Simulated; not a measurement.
**ThB₁₂ (UB12-type structure)**

The computed numbers are results of PBE, scalar-relativistic (no spin polarisation) in a plane-wave PAW code at 420 eV, Γ-centred 6×6×6 mesh, 0.05 eV Gaussian smearing; PAW files: the program's generated set soft_2.

```yaml
crystal:
  lattice:
    - [0.00000, 3.79884, 3.79884]
    - [3.79884, 0.00000, 3.79884]
    - [3.79884, 3.79884, 0.00000]
  atoms:
    - { symbol: Th, position: [0.00000, 0.00000, 0.00000] }
    - { symbol: B, position: [0.83723, 0.50000, 0.50000] }
    - { symbol: B, position: [0.16277, 0.50000, 0.50000] }
    - { symbol: B, position: [0.50000, 0.16277, 0.83723] }
    - { symbol: B, position: [0.50000, 0.83723, 0.16277] }
    - { symbol: B, position: [0.50000, 0.50000, 0.83723] }
    - { symbol: B, position: [0.16277, 0.83723, 0.50000] }
    - { symbol: B, position: [0.83723, 0.16277, 0.50000] }
    - { symbol: B, position: [0.50000, 0.50000, 0.16277] }
    - { symbol: B, position: [0.50000, 0.83723, 0.50000] }
    - { symbol: B, position: [0.16277, 0.50000, 0.83723] }
    - { symbol: B, position: [0.50000, 0.16277, 0.50000] }
    - { symbol: B, position: [0.83723, 0.50000, 0.16277] }
```

The structure was built from a prototype; whether the compound forms in it isn't claimed.

Cell and atoms are those of this level's equilibrium.

The cell has space group Fm-3m (read at 0.01 Å). In it the stress is 0.08, 0.08, 0.08, 0.00, 0.00, 0.00 GPa and the largest force component 0.004 eV/Å. Each change below starts from this cell, without further relaxation. Stress is in GPa, positive in compression, in the order xx, yy, zz, yz, xz, xy; energies are counted from the cell above and are free energies with the smearing's entropy, which match forces and stress in a metal.

Q: One atom was moved along a Cartesian axis, and these forces appeared. Which atom, and about how far?
| atom | Fx (eV/Å) | Fy | Fz |
| --- | --- | --- | --- |
| Th1 | 0.143 | 0.099 | 0.000 |
| B2 | 0.283 | -0.027 | 0.354 |
| B3 | 0.039 | -0.065 | -0.014 |
| B4 | 0.283 | -0.027 | -0.354 |
| B5 | 0.039 | -0.065 | 0.014 |
| B6 | 0.016 | -0.038 | 0.000 |
| B7 | 0.316 | -0.128 | 0.000 |
| B8 | -1.333 | 0.247 | 0.000 |
| B9 | -0.043 | 0.041 | 0.000 |
| B10 | -0.005 | 0.046 | 0.066 |
| B11 | -0.005 | 0.046 | -0.066 |
| B12 | 0.134 | -0.065 | 0.033 |
| B13 | 0.134 | -0.065 | -0.033 |

A: Atom 8 (B) is moved by 0.08 Å along x; the energy changes by 53.0 meV per cell.

Q: What happens when atom 3 (B) is moved by 0.12 Å along z?

A: The energy changes by 119.9 meV per cell, and the force on it along the shift is -2.016 eV/Å (−F/u = 16.80 eV/Å²). Stress: 1.63, -0.11, -0.08, 0.66, 0.00, 0.00.
```
atom  Fx (eV/Å)      Fy      Fz
 Th1      0.000  -0.143   0.198
  B2      0.000   0.168   0.461
  B3      0.000  -0.348  -2.016
  B4      0.000  -0.069  -0.063
  B5      0.000   0.061   0.011
  B6      0.019   0.097   0.059
  B7      0.574   0.043   0.448
  B8     -0.019   0.097   0.059
  B9     -0.574   0.043   0.448
 B10      0.098  -0.063   0.003
 B11     -0.059   0.089   0.194
 B12      0.059   0.089   0.194
 B13     -0.098  -0.063   0.003
```
In a harmonic crystal the energy would rise by −½F·u = ½ × 16.80 × 0.12² eV = 120.9 meV, which matches.

Q: A single strain component, atoms carried along, gave the stress 1.16, 1.16, 5.04, 0.00, 0.00, 0.00. Which component, and about how large?

A: An engineering strain of -1 % in zz; the energy changes by 17.2 meV per cell.

Q: What stress follows from an engineering strain of -1 % in xy, atoms carried along?

A: 0.10, 0.10, 0.08, 0.00, 0.00, 2.24 GPa; the energy changes by 7.7 meV per cell.
```tsv
atom	Fx (eV/Å)	Fy	Fz
Th1	0.000	0.000	0.000
B2	0.037	-0.001	-0.003
B3	-0.037	0.001	0.003
B4	0.037	-0.001	0.003
B5	-0.037	0.001	-0.003
B6	0.028	0.028	0.000
B7	-0.041	0.041	0.000
B8	0.041	-0.041	0.000
B9	-0.028	-0.028	0.000
B10	-0.001	0.037	-0.003
B11	-0.001	0.037	0.003
B12	0.001	-0.037	0.003
B13	0.001	-0.037	-0.003
```
The change of the stress over the strain gives a clamped-atom stiffness of about 224 GPa for this component.
In a harmonic crystal the energy would rise by V(½Cε² − σ₀ε), with σ₀ the stress of the unstrained cell, = 7.7 meV, which matches.

Q: All atoms and the cell are disturbed at random:
```xyz
13
Lattice="0.0476 3.7718 3.7886 3.8282 0.0278 3.8083 3.8521 3.8155 0.0039" Properties=species:S:1:pos:R:3 pbc="T T T"
Th   -0.0562   -0.0396   -0.0112
B     3.8826    5.1947    5.1931
B     4.0049    2.4557    2.4163
B     3.9146    5.1414    2.7205
B     3.9340    2.4777    4.9098
B     5.0621    5.1100    4.0272
B     5.2413    2.4294    3.6194
B     2.4195    5.0782    3.5707
B     2.6663    2.5367    3.7499
B     5.2148    3.8978    5.1570
B     5.0020    3.8428    2.6039
B     2.6843    3.7768    2.4904
B     2.3972    3.7893    5.1575
```
Give the energy change, the stress and the forces.

A: 4195.3 meV per cell; stress 5.92, 18.18, 7.73, 1.15, -0.92, -6.46 GPa.
```
atom  Fx (eV/Å)      Fy      Fz
 Th1      0.695   0.788  -0.477
  B2     -2.042  -5.760  -3.903
  B3     -2.015   4.239   4.519
  B4     -0.577   0.096  -2.521
  B5     -0.044   0.887   2.915
  B6      2.539   0.952  -3.211
  B7     -4.547   4.561   1.812
  B8      4.436  -3.932   2.440
  B9     -1.772  -0.287   1.204
 B10     -0.479  -1.916  -0.637
 B11      1.486  -0.020  -0.520
 B12     -0.076  -0.530   0.079
 B13      2.396   0.922  -1.701
```

Spin–orbit coupling, which matters for such heavy elements, is left out.

Cost: 6 timed runs behind this (PBE single point; inputs of 13 atoms) needed 6.5 to 15 s of wall time each (median 12 s), on 8 threads (processor not recorded). The program was a development build.
